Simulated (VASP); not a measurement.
A run of VASP 6.6.1 is set up as follows.

File INCAR:

```
SYSTEM = GaP
  ALGO = Normal
  DIPOL = 0.5 0.5 0.500
  EDIFF = 1E-7
  ENCUT = 520
  IDIPOL = 3
  ISIF = 2
  ISMEAR = 0
  KPAR = 4
  LASPH = .True.
  LCHARG = .True.
  LDIPOL = .True.
  LREAL = .False.
  LVACPOTAV = .True.
  LVHAR = .True.
  LWAVE = .False.
  NELM = 60
  PREC = Accurate
  SIGMA = 0.05
```

The input KPOINTS:

```
k-points
0
Gamma
  9 6 1
  0 0 0
```

POSCAR

```
GaP                                     
1.0
    3.8135683000      0.0000000000      0.0000000000
    0.0000000000      5.3932000000      0.0000000000
    0.0000000000      0.0000000000     30.2084777900
  Ga              P             
     6     6
Direct
     0.0000000000000000    0.0546432356628522    0.3560911465787223
     0.5000000000000000    0.4810670074390638    0.4024451493577090
     0.0000000000000000    0.9843318304480478    0.4695646159428227
     0.5000000000000000    0.4843318304480481    0.5304353840571772
     0.0000000000000000    0.9810670074390635    0.5975515606422891
     0.5000000000000000    0.5546432356628523    0.6439088534212778
     0.5000000000000000    0.2623778864383670    0.3351454055605202
     0.0000000000000000    0.7313990317621233    0.4059225769913689
     0.5000000000000000    0.2361810082495457    0.4672484018856206
     0.0000000000000000    0.7361810082495456    0.5327515981143793
     0.5000000000000000    0.2313990317621232    0.5940741330086291
     0.0000000000000000    0.7623778864383669    0.6648545944394798
```

Potentials or basis: VASP PAW LDA potentials, release 64 (Ga_d, P).

Launch:

```sh
$ cat potpaw_LDA.64/Ga_d/POTCAR potpaw_LDA.64/P/POTCAR > POTCAR
$ mpirun -np 4 vasp_std > vasp.out
```

Task: Predict the ionisation potential of the upper face.

Result: 5.46 eV.

Task: What does it give for the band gap on the k mesh?

Result: 0.94 eV, indirect (least direct gap 1.59 eV).

Task: What does it give for the largest force?

Result: 0.015 eV/Å.

Forces on the atoms (eV/Å):
```
Ga   0.000 -0.001  0.004
Ga   0.000  0.013  0.003
Ga   0.000  0.003  0.007
Ga   0.000  0.003 -0.007
Ga   0.000  0.013 -0.003
Ga   0.000 -0.001 -0.004
P    0.000 -0.011  0.011
P    0.000 -0.004 -0.009
P    0.000 -0.001  0.015
P    0.000 -0.001 -0.015
P    0.000 -0.004  0.009
P    0.000 -0.011 -0.011
```

Time and hardware: the VASP run behind this took 6.4 min of wall time on 4 MPI ranks of Intel Xeon Platinum 8488C (Sapphire Rapids). The host was shared, so the time is rough.
